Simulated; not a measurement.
# Two states of VClO

```xyz
6
Lattice="3.6976 -0.0155 -0.0057 -0.0135 3.2360 0.0008 -0.0120 0.0019 7.7151" Properties=species:S:1:pos:R:3 pbc="T T T"
V     3.6115    1.6133    0.7704
V     1.8257    0.1488    6.6101
Cl    0.0150    3.1932    2.7011
Cl    1.9000    1.7057    5.2352
O     3.4913    0.0536    7.3901
O     1.9020    1.7273    0.5290
```

Method: PBEsol; PAW, plane waves to 420 eV, 5×6×3 (shifted by 0.5, 0.5, 0.5 steps) mesh, cold occupations (width 0.1419 eV), atoms fixed.

State A: V1 along (-0.09, 0.08, 0.99), V2 along (-0.05, 0.05, -1.00) (spinors with spin-orbit coupling). State B: V1 along (0.00, 0.01, 1.00), V2 along (0.00, 0.00, 1.00) (spinors with spin-orbit coupling).

**Question.** Which state is lower, and how do they differ?

**Answer.** State A is lower by 4.7 meV an atom at zero smearing. So small a gap isn't resolved on this mesh where a state is a metal.

```json
{"state": "A", "free energy (meV/atom)": "0.0", "largest moment in a small sphere (μB)": "1.70", "net moment (μB/cell)": "0.68", "gap on mesh (eV)": "metal", "pressure (GPa)": "6.8", "largest force (eV/Å)": "4.32"}
{"state": "B", "free energy (meV/atom)": "4.6", "largest moment in a small sphere (μB)": "1.85", "net moment (μB/cell)": "4.00", "gap on mesh (eV)": "metal", "pressure (GPa)": "7.7", "largest force (eV/Å)": "4.18"}
```

Origin: a strained cell with displaced atoms, so it need not be a known compound. Caveats: semilocal functionals often miss the gap of such magnets; the k mesh is coarse if the cell is a metal; atoms or cell far from equilibrium; the SCF threshold is loose for a stress.

Time and hardware: of two timed runs behind this (inputs of 6 atoms), the shorter took 5.6 min of wall time and the longer 13 min, on 2 threads (processor not recorded). The program was a development build.
